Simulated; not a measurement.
Theory: DFT PBE, scalar-relativistic, plane waves, PAW. Settings: cutoff 420 eV, Γ-centred meshes spaced at most about 0.3 Å⁻¹, and about 0.25 Å⁻¹ or finer for metals (2π included), Gaussian smearing. No spin polarisation.

All energies are static (0 K, no zero-point motion).

Two forms of HfZrTe4 were relaxed alike.

A.

```yaml
crystal:
  lattice:
    - [3.97253, 0.00000, 0.00000]
    - [-1.98627, 3.44031, 0.00000]
    - [0.00000, 0.00000, 14.25229]
  atoms:
    - { symbol: Zr, position: [0.00000, 0.00000, 0.00000] }
    - { symbol: Hf, position: [0.00000, 0.00000, 0.50000] }
    - { symbol: Te, position: [0.33333, 0.66667, 0.12638] }
    - { symbol: Te, position: [0.33333, 0.66667, 0.62446] }
    - { symbol: Te, position: [0.66667, 0.33333, 0.37554] }
    - { symbol: Te, position: [0.66667, 0.33333, 0.87362] }
```

B.

```yaml
crystal:
  lattice:
    - [6.89513, 0.00000, 0.00000]
    - [0.00000, 3.97241, 0.00000]
    - [-0.00013, 0.00000, 7.13139]
  atoms:
    - { symbol: Zr, position: [0.50000, 0.50000, 0.00000] }
    - { symbol: Hf, position: [0.00000, 0.00000, 0.00000] }
    - { symbol: Te, position: [0.16503, 0.50000, 0.75031] }
    - { symbol: Te, position: [0.66921, 0.00000, 0.74911] }
    - { symbol: Te, position: [0.83497, 0.50000, 0.24969] }
    - { symbol: Te, position: [0.33079, 0.00000, 0.25089] }
```

Question: Which arrangement of the elements on these sites is preferred, and by what margin?

Answer: They are level within the accuracy (under 1 meV/atom apart). The two share one framework of sites and differ in which element sits where. A has Zr and Hf ordered on cadmium iodide sites, space group P-3m1 (No. 164), 32.5 Å³/atom and no gap on its mesh; B has Zr and Hf ordered on cadmium iodide sites, space group P2/m (No. 10), 32.6 Å³/atom and no gap. Counting Te atoms around Hf and Zr (those within 1.25 times the shortest such distance or 1.15 times the sum of covalent radii), A and B both have Hf 6, Zr 6. Both come from invented guesses. Shaken at random and relaxed again, A came back.

For metals, differences of a few meV/atom aren't resolved. No dispersion correction is applied, so the spacing and binding between layers, chains or molecules are poorly described (P-3m1, P2/m), and this can change margins and order among such cells. Spin–orbit coupling, which can matter for Hf and Te, is left out. Cells without such a test can be saddle points.
